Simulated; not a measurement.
**Two states of V2NiSe4**

```
Ni V Se
1.0
     3.54922    0.00000    0.00000
     1.78021    3.13639    0.00000
     0.00000    0.00000   21.82174
Ni V Se
1 2 4
Direct
  0.92274 0.04548 0.27255
  0.99821 0.95925 0.13127
  0.86085 0.21003 0.41345
  0.64690 0.70128 0.08398
  0.24208 0.45626 0.46759
  0.61111 0.73335 0.33404
  0.30763 0.37274 0.21027
```

The numbers come from plane-wave PAW DFT: r2SCAN, with U_eff = 6.14 eV on Ni d, U_eff = 3.15 eV on V d (all-electron-ortho-atomic projectors), 500 eV, 6×6×1 Γ-centred k points, fermi-dirac occupations (width 0.1 eV). Nothing was relaxed.

State A: Ni1 down, V2 up, V3 up (collinear spin). State B: Ni1 down, V2 up, V3 down (collinear spin).

Problem. Compare the two self-consistent states.

Solution. State A is lower by 3.3 meV an atom at zero smearing.

```tsv
state	free energy (meV/atom)	largest moment in a small sphere (μB)	net moment (μB/cell)	gap on mesh (eV)	pressure (GPa)	largest force (eV/Å)
A	0.0	1.74	2.00	0.98	10.7	5.25
B	3.2	1.86	2.00	0.75	10.9	5.25
```

Origin: a slab in vacuum, so it need not be a known compound. Caveats: the exchange-correlation potential is rough where the density is thin; atoms or cell far from equilibrium; gaps of Fe, Co and Ni magnets come out low on these datasets; stress is the mean over slab and vacuum.

Of two timed runs behind this (inputs of 7 atoms), the shorter took 5 min of wall time and the longer 7.5 min, on one thread (processor not recorded). The program was a development build.
